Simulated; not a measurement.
# CaS (zincblende type): a single-point run

The task is a single-point run on CaS (zincblende type). The structure is shown as the input types it.

Program: an electronic-structure code. Level of theory: DFT, LDA, PAW with the program's default frozen-core files, scalar-relativistic. These are calculated values, not measurements.

**1. The structure to begin with**

Symmetry: F-43m, No. 216, cubic system. The conventional cell has a = 5.042 Å, b = 5.042 Å, c = 5.042 Å, α = 90.00°, β = 90.00°, γ = 90.00°. Ca (site symmetry -43m) is surrounded by 4 S at 2.18 Å. Around S (site symmetry -43m) lie 4 Ca at 2.18 Å.

As a file:

```cif
data_structure
_symmetry_space_group_name_H-M 'P 1'
_symmetry_Int_Tables_number 1
_cell_length_a 3.5655
_cell_length_b 3.5655
_cell_length_c 3.5655
_cell_angle_alpha 60.000
_cell_angle_beta 60.000
_cell_angle_gamma 60.000
_cell_volume 32.05
loop_
_atom_site_label
_atom_site_type_symbol
_atom_site_fract_x
_atom_site_fract_y
_atom_site_fract_z
_atom_site_occupancy
Ca1 Ca 0.00000 0.00000 0.00000 1
S1 S 0.25000 0.25000 0.25000 1
```

**2. The run**

input.yaml

```yaml
crystal:
  lattice:
    - [0.0, 2.5211558399, 2.5211558399]
    - [2.5211558399, 0.0, 2.5211558399]
    - [2.5211558399, 2.5211558399, 0.0]
  atoms:
    - { symbol: Ca, position: [0.0, 0.0, 0.0] }
    - { symbol: S, position: [0.25, 0.25, 0.25] }
kpoints:
  mp_grid: { grid: [12, 11, 13] }
scf:
  occupations: { method: fermi_dirac, width: 0.05 }
  max_iter: 50
hamiltonian:
  xc: lda
  pseudopotentials: { kind: paw }
output:
  forces: true
  stress: true
  eigenvalues: true
  populations: true
```

Run with:

```bash
> dft run input.yaml --threads 1 --pin off --max-ram 2048MiB --backend cpu --events-out ev --progress --plain --runs-dir out
```

What happens when this is run?

This run ends as converged, with warnings (symmetry narrowed by mesh). It gives a pressure of 82 GPa, which is large; a structure far from rest gives such values too, whatever the setting.

The suspect setting: kpoints.mp_grid.grid is [12, 11, 13]. The risk: uneven k-mesh. The run converged, but that does not make its result sound.

The test: set kpoints.mp_grid.grid to [12, 12, 12].

Of two timed runs behind this (inputs of 2 atoms), the shorter needed 1 s of wall time and the longer 11 s, on one thread of AMD EPYC 9R45 (Zen 5). The hosts were shared, so the times are rough. The program was a development build.
